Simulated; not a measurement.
This trial cell of Mg3BeTe4 was written down by chemical analogy (I-42m, No. 121). Its size is a guess.

```cif
data_structure
_symmetry_space_group_name_H-M 'I-42m'
_symmetry_Int_Tables_number 121
_cell_length_a 6.2200
_cell_length_b 6.2200
_cell_length_c 12.4400
_cell_angle_alpha 90.000
_cell_angle_beta 90.000
_cell_angle_gamma 90.000
_cell_volume 481.28
loop_
_atom_site_label
_atom_site_type_symbol
_atom_site_symmetry_multiplicity
_atom_site_Wyckoff_symbol
_atom_site_fract_x
_atom_site_fract_y
_atom_site_fract_z
_atom_site_occupancy
Mg1 Mg 4 d 0.50000 0.00000 0.25000 1
Mg2 Mg 2 b 0.50000 0.50000 0.00000 1
Be1 Be 2 a 0.00000 0.00000 0.00000 1
Te1 Te 8 i 0.27000 0.27000 0.38500 1
```

Method: DFT PBE, scalar-relativistic, plane waves, PAW. Cutoff 420 eV, Gaussian smearing, Γ-centred meshes. Cell and atoms relax first on a coarse mesh, the cell is then made exact in the group found at 0.06 to 0.08 Å, and last on a converged mesh; the steps can't lower the symmetry of their start. No spin polarisation.

A guess keeps its type if space group and coordination stay and the shape of the cell changes little (axis ratios within about 15 %, angles within 6°); the volume may change.

Question: Will the relaxed cell still be of the starting type?

Answer: It keeps its type. The symmetry stays I-42m (No. 121). The volume per atom grows by 3.6 %, from 30.1 to 31.2 Å³. The shortest distance stays 2.48 Å (Be–Te). The ratio c/a of the conventional cell changes by a factor of 0.99. Counting neighbours within 15 % of an atom's shortest distance, the start has Be 4, Mg 4, Te 4 and the end Be 4, Mg 4, Te 4.

The last run used a 6×6×6 mesh for its 8-atom cell and Gaussian smearing of 0.02 eV. These runs have no spin–orbit coupling, which can matter for Te. A later test with randomly moved atoms came back to the same energy, though modes that don't fit the test's cell weren't probed.

Cost: of two of the runs behind this (PBE cell relaxation; inputs of 8 atoms), the shorter needed 32 s of wall time and the longer 73 s, on one thread of Intel Xeon 6975P-C (Granite Rapids). Launch command: `dft run input.yaml --threads 1 --pin off --max-ram 2560MiB --backend cpu --events-out ev --progress --plain --runs-dir out`. The hosts were shared, and the program was a development build.
